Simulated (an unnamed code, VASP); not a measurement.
# Cross-check of Al95N95O (V_Al-O_N) between VASP and the unnamed code, part 2 of 2

One calculation is typed for both programs; each brings its own data sets. How far apart do they land? The cell is taken from a series of runs on this material, whose earlier steps may have relaxed, scaled, displaced or heated it; both programs get it as it stands.

VASP 6.6.1 and the unnamed code.

So far: Set-up; the unnamed code: single point, PBE.

**3. VASP: single point, PBE**

Level of this step: PBE, spin-polarised from a ferromagnetic start; plane waves and PAW (Al, N, O) (VASP).

The same cell, functional, mesh and smearing now go to VASP, with its own data sets.

Lines of VASP's logs that name or quote its potential files are left out.

File INCAR:

```
SYSTEM = Al95N95O
PREC = Accurate
ENCUT = 520
EDIFF = 1E-06
NELM = 200
ISMEAR = -1
SIGMA = 0.01
LREAL = Auto
ALGO = Normal
GGA = PE
NELECT = 767
NBANDS = 517
ISPIN = 2
MAGMOM = 0 -0 0 -0 0 0 0 -0 0 -0 0 0 -0 0 -0 -0 0 0 -0 -0 -0 0 0 0 0 -0 0 -0 0 -0 -0 -0 0 -0 0 0 -0 -0 0 0 0 0 -0 0 0 0 0 0 -0 0 -0 -0 0 0 -0 0 0 0 0 0 -0 -0 -0 0 0 -0 0 -0 0 -0 0 0 -0 0 -0 -0 -0 -0 -0 0 -0 0 0 -0 -0 -0 0 0 0 0 0 0 0 0 0 0 0 0 0 0 0 0 0.01 0.03 0 0 0 -0 -0 0 -0 -0 0 0 0 0 0 0 0 -0 0 0 0 0 0 0.01 0.25 0.04 0 -0 0 0 0.02 0 0 0 0 0 0 0 0 0 0 0 0 0 0 0 0 0.01 0.26 0 0 0 0 0 0 0 -0 0 0 0 0 -0 0 -0 0 0 -0 0 -0 0 0 0 0.03 -0 0 -0 0 -0 0.02 -0 0 0 0 0 0 0 0 0 0
LORBIT = 11
LWAVE = .FALSE.
LCHARG = .FALSE.
ISIF = 2
NUPDOWN = 1
LASPH = .TRUE.
GGA_COMPAT = .FALSE.
```

File POSCAR:

```
Al95N95O
1.0
   12.5209048466      0.0000000000      0.0000000000
   -6.2604524233     10.8434216755      0.0000000000
    0.0000000000      0.0000000000     15.0539412422
Al N O
95 95 1
Direct
    0.1670316998      0.0836474916      0.1653642777
    0.0840090479      0.1675665423      0.3318222503
    0.1660014754      0.0823154180      0.4991324176
    0.0848583050      0.1674566259      0.6657040183
[... 4 atom lines left out ...]
    0.1678045182      0.3339082385      0.4997882746
[... 16 atom lines left out ...]
    0.3333411660      0.1665722989      0.3317163340
    0.4164227366      0.0823075062      0.4991351621
    0.3343510758      0.1685785487      0.6678673956
[... 3 atom lines left out ...]
    0.3335373702      0.4172807130      0.3328486281
    0.3344147687      0.4164407024      0.6660595320
[... 4 atom lines left out ...]
    0.4174770480      0.5834427892      0.4996412371
[... 10 atom lines left out ...]
    0.5836681782      0.1675638029      0.3318212956
[... 1 atom line left out ...]
    0.5827136504      0.1674514267      0.6657117243
[... 3 atom lines left out ...]
    0.5838401170      0.4172746909      0.3328229642
    0.6662262785      0.3338827142      0.4998075971
    0.5821584174      0.4164455131      0.6660784665
[... 3 atom lines left out ...]
    0.5832641223      0.6664202280      0.3321432168
    0.6660827130      0.5834750965      0.4996565550
    0.5832616101      0.6664122178      0.6660635475
[... 33 atom lines left out ...]
    0.1668723968      0.0834327403      0.2929272082
    0.0850604149      0.1666907035      0.4592725584
    0.1679225168      0.0835511141      0.6252358034
[... 3 atom lines left out ...]
    0.1661201569      0.3328477386      0.2911342128
    0.0816075546      0.4159470532      0.4598443952
    0.1663435607      0.3333405701      0.6267695858
[... 10 atom lines left out ...]
    0.0827712804      0.9160095356      0.4598054236
[... 4 atom lines left out ...]
    0.4166740365      0.0834337694      0.2929280071
    0.4157482599      0.0835470019      0.6252374645
[... 3 atom lines left out ...]
    0.4162263471      0.3323428207      0.2936463946
    0.3236366374      0.4272858562      0.4543481066
    0.4165876742      0.3330272273      0.6488046825
    0.3310698359      0.4194366597      0.7951671986
[... 2 atom lines left out ...]
    0.4176851364      0.5843322924      0.2910482815
    0.3339746178      0.6687842012      0.4598743832
    0.4172383012      0.5844638938      0.6268301424
[... 4 atom lines left out ...]
    0.3333512325      0.9160098140      0.4598054682
[... 5 atom lines left out ...]
    0.5817403787      0.1666912573      0.4592746452
[... 4 atom lines left out ...]
    0.6668382083      0.3328511281      0.2911397580
    0.6037915237      0.4272977599      0.4543492415
    0.6671194257      0.3333395586      0.6267763941
    0.5884977179      0.4194425879      0.7951776084
[... 2 atom lines left out ...]
    0.6667597159      0.5843280353      0.2910532797
    0.5841220651      0.6681341643      0.4594352774
    0.6673455210      0.5844652003      0.6268345673
[... 16 atom lines left out ...]
    0.8344391439      0.4159477992      0.4598438189
[... 15 atom lines left out ...]
    0.3213668107      0.1426154879      0.4531904227
```

File KPOINTS:

```
Automatic mesh
0
Gamma
1 1 1
0 0 0
```

Potentials, in the order of the species: Al, N and O (PBE family, release 64).

Launch:

```console
$ export OMP_NUM_THREADS=3
$ mpirun -np 1 vasp_gam
```

Numbers of over 12 decimals in the logs are rounded to 6 here.

The program printed:

```text
[banner, memory and clock lines left out]
running    1 mpi-ranks, on    1 nodes
[...]
Offloading initialized ...    1 GPUs detected
[...]
LDA part: xc-table for (Slater+PW92), standard interpolation
 POSCAR, INCAR and KPOINTS ok, starting setup
[...]
entering main loop
       N       E                     dE             d eps       ncg     rms          rms(c)
DAV:   1     0.551737393238E+04    0.55174E+04   -0.40681E+05  2076   0.143E+03
DAV:   2    -0.101506611670E+04   -0.65324E+04   -0.61799E+04  2662   0.320E+02
DAV:   3    -0.162160592478E+04   -0.60654E+03   -0.60077E+03  2488   0.101E+02
DAV:   4    -0.163501921284E+04   -0.13413E+02   -0.13355E+02  2472   0.164E+01
DAV:   5    -0.163529751463E+04   -0.27830E+00   -0.27791E+00  2480   0.235E+00BRMIX: very serious problems
 the old and the new charge density differ
 old charge density:   766.00000 new  766.99999
    0.836E+01
DAV:   6    -0.140977381581E+04    0.22552E+03   -0.95047E+02  2400   0.350E+01    0.292E+01
DAV:   7    -0.141041224664E+04   -0.63843E+00   -0.29099E+01  2368   0.665E+00    0.209E+01
DAV:   8    -0.141016769828E+04    0.24455E+00   -0.21169E+01  2840   0.546E+00    0.119E+01
DAV:   9    -0.141039122988E+04   -0.22353E+00   -0.34864E+00  2472   0.293E+00    0.617E+00
[...]
DAV:  26    -0.140980132413E+04   -0.11870E-04   -0.79997E-06  2192   0.447E-03    0.569E-02
DAV:  27    -0.140980132265E+04    0.14879E-05   -0.19795E-06  1808   0.276E-03    0.348E-02
DAV:  28    -0.140980132277E+04   -0.12493E-06   -0.23875E-06  1848   0.266E-03
   1 F= -.14098013E+04 E0= -.14097977E+04  d E =-.714738E-02  mag=     0.9998
```

OUTCAR, selected parts (step 3):

```text
 magnetization (x)
# of ion       s       p       d       tot
------------------------------------------
    1        0.000   0.000   0.000   0.000
    2       -0.000  -0.000   0.000  -0.000
    3       -0.000   0.000   0.000   0.000
    4       -0.000  -0.000   0.000  -0.000
    5        0.000   0.000   0.000   0.000
    6        0.000   0.000   0.000   0.000
[...]
189        0.000   0.000   0.000   0.000
  190       -0.000   0.000   0.000   0.000
  191       -0.000   0.000   0.000   0.000
--------------------------------------------------
tot          0.014   0.648   0.000   0.663
```

The run ends at a pressure of 0.76 GPa, with forces up to 0.16 eV/Å.

**4. Side by side**

Known differences besides the potentials themselves: VASP starts from the moments at which the unnamed code ended; the cutoff is 420 eV in the unnamed code and 520 eV in VASP (PREC = Accurate, projectors in real space); site moments are counted in spheres of each program's own size. Total energies have different zeros and are not compared.

The two programs side by side:

```
                             quantity  unnamed  VASP  difference
total moment, fixed by the input (μB)    1.00  1.00        0.00
                  moment on N151 (μB)    0.26  0.25       +0.01
                  moment on N127 (μB)    0.26  0.25       +0.01
```

The largest component of a force difference here is 12 meV/Å. VASP's last cycles still show a density residual of 3e-03, so its state may not be settled. The cell carries a charge of -1 e against a uniform background, so its pressure also hangs on how the neutralising background is counted, and in a defect's cell a gap may be the spacing between its levels.

**5. What came out**

| Item | Value |
| --- | --- |
| difference in moment on N151 (single point, PBE) | 0.0060 μB |

The difference in moment on N151 is 0.0060 μB (single point, PBE). Such differences can come from data sets, numerical settings and the points named under the comparisons, not from the functional's error against experiment.

[Lines on the potential files, build, host, timing and source positions are cut from VASP's logs without a mark.]

[Logs are printed without paths, hosts, clocks, repeated set-up lines and the standing remarks that a program may print on its own settings, such as how far it seeks lower states.]

[Hosts, paths, dates, database ids (printed as entryN), source tags and the programs' standing remarks are cut or masked in the printed files.]

[VASP runs that did not converge can be left out without a line of their own.]
